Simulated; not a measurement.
Level of theory: DFT PBE, scalar-relativistic, plane waves, PAW. All cells share a 420 eV cutoff and Γ-centred k meshes spaced about 0.3 Å⁻¹ or finer (0.25 for metals, 2π included). No spin polarisation.

These are static total energies at zero pressure.

Compare these two cells of Hf₂SiO₄, each relaxed at this level.

A.

```yaml
crystal:
  lattice:
    - [0.00000, 4.33388, 4.33388]
    - [4.33388, 0.00000, 4.33388]
    - [4.33388, 4.33388, 0.00000]
  atoms:
    - { symbol: Hf, position: [0.62500, 0.12500, 0.12500] }
    - { symbol: Hf, position: [0.12500, 0.62500, 0.12500] }
    - { symbol: Hf, position: [0.12500, 0.12500, 0.62500] }
    - { symbol: Hf, position: [0.12500, 0.12500, 0.12500] }
    - { symbol: Si, position: [0.75000, 0.75000, 0.75000] }
    - { symbol: Si, position: [0.50000, 0.50000, 0.50000] }
    - { symbol: O, position: [0.85959, 0.85959, 0.42123] }
    - { symbol: O, position: [0.85959, 0.42123, 0.85959] }
    - { symbol: O, position: [0.42123, 0.85959, 0.85959] }
    - { symbol: O, position: [0.85959, 0.85959, 0.85959] }
    - { symbol: O, position: [0.82877, 0.39041, 0.39041] }
    - { symbol: O, position: [0.39041, 0.82877, 0.39041] }
    - { symbol: O, position: [0.39041, 0.39041, 0.82877] }
    - { symbol: O, position: [0.39041, 0.39041, 0.39041] }
```

B.

```yaml
crystal:
  lattice:
    - [3.20721, 0.00000, 0.00000]
    - [-1.60361, 2.77753, 0.00000]
    - [0.00000, 0.00000, 16.42877]
  atoms:
    - { symbol: Hf, position: [0.00000, 0.00000, 0.67111] }
    - { symbol: Hf, position: [0.00000, 0.00000, 0.32889] }
    - { symbol: Si, position: [0.00000, 0.00000, 0.00000] }
    - { symbol: O, position: [0.33333, 0.66667, 0.61078] }
    - { symbol: O, position: [0.66667, 0.33333, 0.38922] }
    - { symbol: O, position: [0.66667, 0.33333, 0.73143] }
    - { symbol: O, position: [0.33333, 0.66667, 0.26857] }
```

Task: Which would you expect to be lower, and how large is the difference?

Result: B is lower, by 160 meV/atom. A has space group Fd-3m (No. 227), 11.6 Å³/atom and no gap on its mesh; B has space group P-3m1 (No. 164), 20.9 Å³/atom and no gap. Counting O atoms around Hf and Si (those within 1.25 times the shortest such distance or 1.15 times the sum of covalent radii, 1.27 where that leaves under three; a plus sign parts nearer from farther groups; the shortest distance is added where it exceeds 1.18 times the sum of covalent radii), A has Hf 6, Si 4 and B has Hf 6, Si 6+6 from 4.8 Å. In A, Hf is surrounded by 6 O at 2.31 Å and 6 Hf at 3.06 Å; Si has 4 O at 1.65 Å; around O lie 1 Si at 1.65 Å and 3 Hf at 2.31 Å. In B, Hf has 6 O at 2.10 Å and 6 Hf at 3.21 Å; around Si lie 6 Si at 3.21 Å (long against covalent radii, as for large ions); O on its first site has 3 Hf at 2.10 Å; 1 more site not described. Both come from trial cells of a structure search.

No dispersion correction is applied, so the spacing and binding between layers, chains or molecules are poorly described (P-3m1), and this can change margins and order among such cells. Spin–orbit coupling, which can matter for Hf, is left out. The zero gap of Fd-3m may come from the functional, which often closes small gaps, or the cell may be a true semimetal. B has imaginary phonons (to 321i cm⁻¹), so it is a saddle point at this level. A kick in its own cell came back all the same. Other cells relaxed within their symmetry can be saddle points.

Wall times, where recorded: PBE cell relaxation (2 runs, 7 to 14 atoms), 1.8 to 2.9 min each on one thread; PBE phonon run, 27 min on 3 threads. They ran on Intel Xeon at 2.5 GHz (Skylake/Cascade Lake). Launch command of the longest: `dft run input.yaml --threads 3 --pin off --max-ram 7680MiB --backend cpu --events-out ev --progress --plain --runs-dir out`. Each time covers all that its run computed. The hosts were shared, and the program was a development build.
